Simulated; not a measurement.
# NaCl: the band gap up the ladder of functionals

An exercise on one series of results from a longer session: the logs are not shown, and one member is left open.

Code: an electronic-structure code. PAW datasets, plane waves. Simulation only: spin-unpolarised, and no claim that this is the phase found in nature.

## The structure to begin with

The cell was relaxed beforehand with r2SCAN.

In-plane lattice: a = 4.511 Å, b = 4.511 Å, γ = 120.0°; thickness between the outer nuclei 0.00 Å. Na has 3 Cl at 2.60 Å; Cl has 3 Na at 2.60 Å.

Coordinates:

```
Na Cl
1.0
     4.51073    0.00000    0.00000
    -2.25537    3.90641    0.00000
     0.00000    0.00000   24.60000
Na Cl
1 1
Direct
  0.33333 0.66667 0.33333
  0.66667 0.33333 0.33334
```
The sheet repeats along a and b alone.

Set-up of the first run:

Input file input.yaml:

```yaml
crystal:
  lattice:
    - [4.5107337273, 0.0, 0.0]
    - [-2.2553668637, 3.9064099976, 0.0]
    - [0.0, 0.0, 24.6]
  atoms:
    - { symbol: Na, position: [0.3333333333, 0.6666666667, 0.333328152] }
    - { symbol: Cl, position: [0.6666666667, 0.3333333333, 0.3333385146] }
  periodic: [true, true, false]
kpoints:
  mp_grid: { grid: [6, 6, 1] }
  band_path:
    path:
      - [0, 0, 0]
      - [0.5, 0, 0]
      - [0.3333333333333, 0.3333333333333, 0]
      - [0, 0, 0]
    npoints: 10
hamiltonian:
  xc: pbe
scf:
  occupations: { method: fermi_dirac, width: 0.02 }
  n_extra_bands: 4
output:
  forces: true
  stress: true
  eigenvalues: true
```

Run with:

```bash
> dft run input.yaml --threads 2 --pin off --max-ram 20275MiB --backend cpu --events-out ev --progress --plain --runs-dir out
```

Among the steps run: PBE band path; Single point with r2SCAN; Single point with HSE06; Single point with PBE0; LDA at the same geometry; r2SCANh; Single point with Hartree-Fock.

One table of the session follows, with a row left open; its other results are not shown here.

```
       level  gap (eV)
         PBE      5.08
      r2SCAN      5.92
       HSE06         ?
        PBE0      7.05
         LDA      4.97
     r2SCANh      6.58
Hartree-Fock     11.51
```

Estimate the missing values for HSE06.

**Answer.** gap (eV): 6.33. In the column «gap (eV)» it lies between r2SCAN (5.92) and r2SCANh (6.58).

In words: LDA gives the least gap, 4.97 eV, and Hartree-Fock the largest, 11.51 eV. PBE reaches 80 % of the HSE06 value, and r2SCAN 94 %. PBE0 lies 0.73 eV above HSE06, which differs from it by screening the long-range exchange.

Limits of these values: Warnings in the runs' records: structure snapped to symmetry, stress exchange threshold loose, stress scf threshold loose, xc potential rough in thin density.

Cost: 7 timed runs behind this (inputs of 2 atoms) took 1.9 to 62 s of wall time each (median 50 s), on 2 threads of AMD EPYC 7R13 (Zen 3), plus one NVIDIA H100 GPU for 4 of the runs. Of these: LDA single point, 1.9 s on 2 threads; PBE band structure, 3.7 s on 2 threads; r2SCAN single point, 6.7 s on 2 threads; r2SCANh single point, 55 s on one NVIDIA H100 GPU, with 2 threads; PBE0 single point, 62 s on one NVIDIA H100 GPU, with 2 threads; HSE06 single point, 62 s on one NVIDIA H100 GPU, with 2 threads. Each time covers all that its run computed. The hosts were shared, so the times are rough. The program was a development build.
